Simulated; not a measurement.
## Polymorphs of Ti3C

Computed with DFT PBE, scalar-relativistic, plane waves, PAW. All cells share a 420 eV cutoff and Γ-centred k meshes spaced at most about 0.3 Å⁻¹ (about 0.25 or finer for metals, 2π included). No spin polarisation.

Formation energies are uncorrected and refer to the elements' standard structures at the same level.

All energies are static (0 K, no zero-point motion). Only the structures computed here compete, so a lower one can exist. The k mesh leaves some 4 meV/atom of noise in the energy of each metallic cell. The reference form of C is held partly by dispersion forces, which this level lacks.

Invented guesses were relaxed alike, and ends that match in structure were merged. ΔE counts from the first row. Coordination counts Ti atoms around C (those within 1.25 times the shortest such distance or 1.15 times the sum of covalent radii).

```tsv
#	reached from	type and space group	atoms	Å³/atom	coordination	ΔE (meV/atom)	gap on mesh (eV)
1	a cell proposed by chemical analogy	P-3m1 (No. 164)	4	14.4	C 6	0	0.00
2	a cell proposed by chemical analogy	Immm (No. 71)	4	14.7	C 6	14	0.00
3	Mg3In type (R-3m)	R-3m (No. 166)	4	14.3	C 6	24	0.00
4	InBr3 type (C2/m)	C2/m (No. 12)	8	14.6	C 6	28	0.00
5	a cell proposed by chemical analogy	P6_322 (No. 182)	8	14.5	C 6	32	0.00
6	random cell	P-31m (No. 162)	8	14.6	C 6	38	0.00
```

The lowest: Space group P-3m1 (No. 164), trigonal, a = 3.044 Å, c = 7.179 Å. Around Ti on a site of symmetry 3m lie 3 C at 2.11 Å and 12 Ti at 2.92–3.04 Å; Ti on a site of symmetry -3m has 12 Ti at 2.99–3.04 Å and 2 C at 3.59 Å; around C lie 6 Ti at 2.11 Å, 6 C at 3.04 Å and 8 Ti at 3.59–3.70 Å. Its energy over the elements is −0.44 eV/atom. A negative formation energy is needed for stability but isn't enough: competing phases decide. An observed structure of this formula, if there is one, may be missing.

```
Ti C
1.0
     3.04394    0.00000    0.00000
    -1.52197    2.63613    0.00000
     0.00000    0.00000    7.17916
Ti C
3 1
Direct
  0.33333 0.66667 0.16266
  0.66667 0.33333 0.83734
  0.00000 0.00000 0.50000
  0.00000 0.00000 0.00000
```

The second: Space group Immm (No. 71), orthorhombic, a = 3.081 Å, b = 4.190 Å, c = 9.089 Å. Ti on a site of symmetry mmm has 2 C at 2.10 Å and 12 Ti at 2.97–3.11 Å; Ti on a site of symmetry mm2 is surrounded by 2 C at 2.10 Å and 12 Ti at 2.86–3.11 Å; C has 6 Ti at 2.10 Å. Counting Ti atoms around C, the first and the second both have C 6. Cells relaxed within their symmetry can be saddle points.

```
Ti C
1.0
    -1.54065    2.09503    4.54474
     1.54065   -2.09503    4.54474
     1.54065    2.09503   -4.54474
Ti C
3 1
Direct
  0.50000 0.00000 0.50000
  0.84265 0.34265 0.50000
  0.15735 0.65735 0.50000
  0.00000 0.00000 0.00000
```

Some structure types and database cells were kept out of the candidates from the start, so a known form may be missing.
